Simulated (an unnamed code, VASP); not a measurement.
One calculation of CaF2, two programs

INCAR

```
ALGO = Normal ; EDIFF = 1E-7
EDIFFG = -0.04 ; ENCUT = 600
GGA = PE ; IBRION = 2
ISIF = 3 ; ISMEAR = 0
LASPH = True ; LCHARG = False
LREAL = False ; LWAVE = False
NELM = 100 ; NSW = 90
PREC = Accurate ; SIGMA = 0.1
```

KPOINTS

```
k-points
0
Gamma
  6 6 6
```

File POSCAR:

```
CaF2
1.0
    4.0399149700      0.0000000000      0.0000000000
   -2.0199574800      3.4986689900      0.0000000000
    0.0000000000      0.0000000000      2.9941596100
Ca F
1 2
Direct
    0.0000000000      0.0000000000      0.0000000000
    0.3333333300      0.6666666700      0.5000000000
    0.6666666700      0.3333333300      0.5000000000
```

Input for the unnamed code:

```yaml
crystal:
  lattice:
    - [4.03991497, 0.0, 0.0]
    - [-2.01995748, 3.49866899, 0.0]
    - [0.0, 0.0, 2.99415961]
  atoms:
    - { symbol: Ca, position: [0.0, 0.0, 0.0] }
    - { symbol: F, position: [0.33333333, 0.66666667, 0.5] }
    - { symbol: F, position: [0.66666667, 0.33333333, 0.5] }
basis:
  ecutwfc: 420
kpoints:
  mp_grid: { grid: [6, 6, 6] }
hamiltonian:
  xc: pbe
scf:
  occupations: { method: gaussian, width: 0.1 }
  lower_state_search: "off"
output:
  forces: true
  stress: true
  eigenvalues: true
relax:
  adjacent_minimum: "off"
  f_tol: 0.04
  max_steps: 70
  cell: { stress_tol: 0.4 }
```

Change from the starting cell: species swapped into the YHg2 type (P6/mmm, No. 191).

Alike in both runs: task relaxation of cell and atoms; functional PBE; k mesh 6 × 6 × 6; occupations gaussian, width 0.1 eV; no spin polarisation.

```csv
,VASP,unnamed code
version,VASP 6.6.1,unnamed code
potentials or method,"VASP PAW PBE potentials, release 64 (Ca_sv, F)","scalar-relativistic, plane waves, PAW"
plane-wave cutoff (eV),600,420
valence electrons in the cell,24,24
```

|  | VASP | unnamed code | unnamed code less VASP |
| --- | --- | --- | --- |
| gap on the k mesh at the Fermi level, each at its own relaxed structure (eV) | 3.15 | 3.15 | +0.002 |
| relaxed volume (Å³/atom) | 12.71 | 12.76 | +0.050 |
| relaxed cell length with the largest relative difference (Å) | 2.944 | 2.948 | +0.0040 |
| energy change over the relaxation (meV/atom) | -40 | -38 | +1.9 |

A k mesh can miss the band edges.

Cost of the runs:

|  | unnamed code | VASP |
| --- | --- | --- |
| wall time | 8 s | not given |
| run on | 1 thread | 1 core |
| processor | Arm Neoverse V2 | Intel Xeon Platinum 8488C (Sapphire Rapids) |
| launch command | `dft run input.yaml --threads 1 --pin off --max-ram 2048MiB --backend cpu --events-out ev --progress --plain --runs-dir out` | `mpirun -np 1 vasp_std > vasp.out` |

Each time is that of a single run on a host shared with other jobs, which can slow it. The unnamed code's time covers its whole relaxation, of 7 steps. The unnamed code was a development build. These times show the scale of the cost.
